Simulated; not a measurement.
# Relaxing ZrSi2-type ThGe2

Computed with an electronic-structure code (plane waves, PAW, 420 eV cutoff): PBE, scalar-relativistic, no spin polarisation, Γ-centred 8×8×8 mesh, 0.05 eV Gaussian smearing; PAW files: the program's generated set soft_2.

This is a trial structure made by placing the elements on a prototype's sites, so it needn't be the stable form.

Starting cell:

```xyz
6
Lattice="2.1897 -8.6415 0.0000 2.1897 8.6415 0.0000 0.0000 0.0000 4.3090" Properties=species:S:1:pos:R:3 pbc="T T T"
Th    2.1897   -1.7974    1.0772
Th    2.1897    1.7974    3.2317
Ge    2.1897   -7.5872    1.0772
Ge    2.1897    7.5872    3.2317
Ge    2.1897    4.3207    1.0772
Ge    2.1897   -4.3207    3.2317
```

The first steps of the search for zero pressure:

| run | level | k-mesh | kind | V (Å³/atom) | P (GPa) | gap on the mesh (eV) |
| --- | --- | --- | --- | --- | --- | --- |
| 1 | PBE | 4×4×4 | fixed cell | 27.18 | -9.1 | metal |
| 2 | PBE | 4×4×4 | shape and atoms relaxed, volume fixed | 27.18 | -9.1 | metal |

Question: At which volume does PBE reach zero pressure?

Answer: 23.71 Å³/atom, about 12.8 % under the start.

The steps that followed:

| run | level | k-mesh | kind | V (Å³/atom) | P (GPa) | E − E(final) (meV/atom) | gap on the mesh (eV) |
| --- | --- | --- | --- | --- | --- | --- | --- |
| 3 | PBE | 4×4×4 | shape and atoms relaxed, volume fixed | 25.82 | -6.4 | – | metal |
| 4 | PBE | 4×4×4 | shape and atoms relaxed, volume fixed | 24.53 | -3.1 | – | metal |
| 5 | PBE | 4×4×4 | shape and atoms relaxed, volume fixed | 23.61 | 0.1 | – | metal |
| 6 | PBE | 8×8×8 | shape and atoms relaxed, volume fixed | 23.61 | 0.3 | 0.1 | metal |
| 7 | PBE | 8×8×8 | shape and atoms relaxed, volume fixed | 23.71 | 0.0 | 0.0 | metal |

The final structure (symmetry read at 0.01 Å). The structure is orthorhombic, space group Cmcm (No. 63). Conventional cell: a = 4.177 Å, b = 16.905 Å, c = 4.029 Å, α = 90.00°, β = 90.00°, γ = 90.00°. Around Th (site symmetry m2m) lie 10 Ge at 3.07 to 3.37 Å. Ge (site symmetry m2m) is surrounded by 2 Ge at 2.60 Å. Ge (site symmetry m2m) has 4 Ge at 2.90 Å and 4 Th at 3.15 to 3.17 Å as nearest neighbours. (Neighbours are counted to 15 % beyond the shortest distance.)

```json
{"atom": "Th", "site": "4c", "symmetry": "m2m", "x": "0.0000", "y": "0.3924", "z": "0.7500"}
{"atom": "Ge", "site": "4c", "symmetry": "m2m", "x": "0.0000", "y": "0.0485", "z": "0.7500"}
{"atom": "Ge", "site": "4c", "symmetry": "m2m", "x": "0.5000", "y": "0.2510", "z": "0.7500"}
```

At the final geometry the gap, band path included, is zero (metallic). The equation of state gives B0 = 90 GPa and B0′ = 4.4. Against the elements' standard states, run alike and uncorrected, the formation energy is -0.60 eV/atom. The runs in the table took roughly 13 core-minutes.

Scalar-relativistic only: spin–orbit splittings of the heavy atoms' levels are missing.
